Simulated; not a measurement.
**ThP (rocksalt): how the settings move a single-point run**

How sensitive is a single-point run of ThP (rocksalt) to its settings? A reference run comes first, then three runs with altered input.

Program: an electronic-structure code. Level of theory: reference: DFT PBE, scalar-relativistic, plane waves, PAW. These are calculated values, not measurements.

## Step 1: The structure to begin with

Symmetry: Fm-3m, No. 225, cubic system. The conventional cell has a = 5.827 Å, b = 5.827 Å, c = 5.827 Å, α = 90.00°, β = 90.00°, γ = 90.00°. Th (site symmetry m-3m) is surrounded by 6 P at 2.91 Å. Around P (site symmetry m-3m) lie 6 Th at 2.91 Å.

Coordinates:

```cif
data_structure
_symmetry_space_group_name_H-M 'Fm-3m'
_symmetry_Int_Tables_number 225
_cell_length_a 5.8270
_cell_length_b 5.8270
_cell_length_c 5.8270
_cell_angle_alpha 90.000
_cell_angle_beta 90.000
_cell_angle_gamma 90.000
_cell_volume 197.85
loop_
_atom_site_label
_atom_site_type_symbol
_atom_site_symmetry_multiplicity
_atom_site_Wyckoff_symbol
_atom_site_fract_x
_atom_site_fract_y
_atom_site_fract_z
_atom_site_occupancy
Th1 Th 4 b 0.50000 0.00000 0.00000 1
P1 P 4 a 0.00000 0.00000 0.00000 1
```

## Step 2: Reference

The input, input.yaml:

```yaml
crystal:
  lattice:
    - [0.0, 2.9135002735, 2.9135002735]
    - [2.9135002735, 0.0, 2.9135002735]
    - [2.9135002735, 2.9135002735, 0.0]
  atoms:
    - { symbol: Th, position: [0.5, 0.5, 0.5] }
    - { symbol: P, position: [0.0, 0.0, 0.0] }
basis:
  ecutwfc: 420
  ecutrho_ratio: 4
kpoints:
  mp_grid: { grid: [8, 8, 8] }
hamiltonian:
  xc: pbe
scf:
  occupations: { method: gaussian, width: 0.05 }
output:
  forces: true
  stress: true
  eigenvalues: true
```

On the command line:

```console
$ dft run input.yaml --threads 4 --pin off --max-ram 6144MiB --backend cpu --events-out ev --progress --plain --runs-dir out
```

## Step 3: Again, with basis.precision f64, eigensolver.kind davidson, chi_scale 0.0

Edit input.yaml of step 2 so:

```diff
@@ -11,2 +11,3 @@
   ecutrho_ratio: 4
+  precision: f64
 kpoints:
@@ -17,2 +18,4 @@
   occupations: { method: gaussian, width: 0.05 }
+  eigensolver: { kind: davidson }
+  initial_density: { chi_scale: 0.0 }
 output:
@@ -20,2 +23 @@
   stress: true
-  eigenvalues: true
```

## Step 4: Changing settings: basis.precision f64, eigensolver.kind davidson, preconditioner kerker_dos

Edit input.yaml of step 2 so:

```diff
@@ -11,2 +11,3 @@
   ecutrho_ratio: 4
+  precision: f64
 kpoints:
@@ -17,2 +18,4 @@
   occupations: { method: gaussian, width: 0.05 }
+  eigensolver: { kind: davidson }
+  mixing: { preconditioner: kerker_dos }
 output:
@@ -20,2 +23,5 @@
   stress: true
-  eigenvalues: true
+  write_density: true
+  write_potential: true
+  elf: true
+  volumetric_format: npy
```

## Step 5: Again, with lower_state_search standard

Edit input.yaml of step 2 so:

```diff
@@ -17,2 +17,3 @@
   occupations: { method: gaussian, width: 0.05 }
+  lower_state_search: standard
 output:
@@ -20,2 +21 @@
   stress: true
-  eigenvalues: true
```

Before running it: what results should come out? Wanted: for each run, ending; energy change; pressure; gap; force.

The runs gave:

```csv
run,ending,energy change,pressure (GPa),gap (eV),force (eV/Å),cycles,time
reference,converged,0,1.8,0.00,0.00,6,0.53 s (other work)
"1: basis.precision f64, eigensolver.kind davidson, chi_scale 0.0",converged,0.0 meV/atom,1.8,0.00,0.00,8,0.62 s
"2: basis.precision f64, eigensolver.kind davidson, preconditioner kerker_dos",converged,0.0 meV/atom,1.8,0.00,0.00,6,0.71 s
3: lower_state_search standard,converged,0.0 meV/atom,1.8,0.00,0.00,6,0.51 s
```

Times don't compare one to one where runs were asked for different outputs or read a saved state (see the inputs); cycles count all SCF loops of a run, searches for a lower state included, where those made up much of it.

Residual by cycle in the longest SCF loop of each run; runs are numbered as in the table. The quantity is the density residual dr2, in eV.

```csv
cycle,reference,run 1,run 2,run 3
1,6.6e-4,1.81,7.2e-4,6.6e-4
2,1.2e-4,0.307,2.1e-4,1.2e-4
3,3.0e-5,0.0187,1.4e-5,3.0e-5
4,1.3e-6,1.8e-4,6.7e-7,1.3e-6
5,2.7e-8,6.6e-5,1.3e-7,2.7e-8
6,1.7e-9,2.1e-5,1.3e-8,1.7e-9
7,-,2.2e-6,-,-
8,-,4.5e-8,-,-
```

**Reading.** Among the runs that keep the physical model, none moves the energy noticeably.

Timing: 4 timed runs behind this (inputs of 2 atoms) needed 0.51 to 0.71 s of wall time each, on 4 threads of Arm Neoverse V1. For example: PBE single point, 0.53 s. The hosts were shared with other jobs. The program was a development build.
